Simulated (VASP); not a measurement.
TiBrF3:

```xyz
10
Lattice="-3.0015 3.0015 3.9989 3.0015 -3.0015 3.9989 3.0015 3.0015 -3.9989" Properties=species:S:1:pos:R:3 pbc="T T T"
Ti    0.0000    0.0000    1.9994
Ti    0.0000    0.0000    5.9983
Br    0.0000    3.0015    0.0000
Br    3.0015    0.0000    0.0000
F     0.0000    3.0015    1.9994
F     3.0015    0.0000    1.9994
F     1.3807    4.3822    0.0000
F     1.6208    1.3807    0.0000
F     1.6208   -1.3807    3.9989
F     1.3807    1.6208    3.9989
```

The cell was built by a generator and needn't be a form met in nature.

- Program: VASP 6.6.1
- Task: relaxation of cell and atoms
- Functional: PBE
- Potentials or basis: VASP PAW PBE potentials, release 64 (Ti_sv, Br, F)
- Cutoff: 520 eV
- k mesh: 3 × 3 × 3
- Occupations: gaussian, width 0.15 eV
- Spin: no spin polarisation

At the start: pressure 27.2 GPa; volume 14.41 Å³/atom.

Where does the relaxation end?

Over 16 steps the energy falls by 316.0 meV/atom and the volume is 18.80 Å³/atom (+30.5 %); space group I4/mcm (No. 140, to 0.05 Å).

Step by step:
| step | energy change (eV) | largest force (eV/Å) | pressure (GPa) | volume (Å³) |
| --- | --- | --- | --- | --- |
| 1 | 0.0000 | 0.0136 | 27.16 | 144.11 |
| 2 | -2.4142 | 0.5144 | -5.49 | 201.19 |
| 3 | -2.6746 | 0.2576 | 1.07 | 182.37 |
| 4 | -2.7987 | 0.4431 | -0.76 | 185.54 |
| 5 | -2.7992 | 0.4471 | -0.15 | 184.51 |
| 6 | -2.8619 | 0.5240 | 0.12 | 184.40 |
| 7 | -3.0761 | 0.2414 | 0.88 | 184.00 |
| 8 | -2.5475 | 2.6238 | 5.29 | 182.81 |
| 9 | -3.1067 | 0.0340 | 1.03 | 183.87 |
| 10 | -3.0984 | 0.5391 | 2.10 | 183.59 |
| 11 | -3.1156 | 0.1830 | 1.57 | 183.76 |
| 12 | -3.1402 | 0.3345 | 0.87 | 186.31 |
| 13 | -3.1413 | 0.3687 | 0.80 | 186.85 |
| 14 | -3.1539 | 0.1620 | -0.20 | 188.24 |
| 15 | -3.1548 | 0.1088 | -0.51 | 188.68 |
| 16 | -3.1595 | 0.0632 | -0.36 | 188.01 |

Final structure:
```
CELL_PARAMETERS angstrom
-3.16151 3.16151 4.70242
3.16151 -3.16151 4.70242
3.16151 3.16151 -4.70242
ATOMIC_POSITIONS crystal
Ti 0.25000 0.25000 0.00000
Ti 0.75000 0.75000 0.00000
Br 0.50000 0.00000 0.50000
Br 0.00000 0.50000 0.50000
F 0.75000 0.25000 0.50000
F 0.25000 0.75000 0.50000
F 0.71857 0.21857 0.93714
F 0.21857 0.28143 0.50000
F 0.28143 0.78143 0.06286
F 0.78143 0.71857 0.50000
```

Caveat: the k mesh is coarse (spacing up to 0.49 Å⁻¹), so the values aren't converged; the volume moved by over 15 % at a fixed basis, so the end points are rough; the relaxation stopped at a loose force limit of 0.08 eV/Å, so its end isn't a converged minimum.

Time and hardware: the PBE cell relaxation behind this (10 atoms in its input) took 11 min (wall time) on one MPI rank of Intel Xeon Platinum 8488C (Sapphire Rapids). Launch command: `mpirun -np 1 vasp_std > vasp.out`. The host was shared with other jobs.
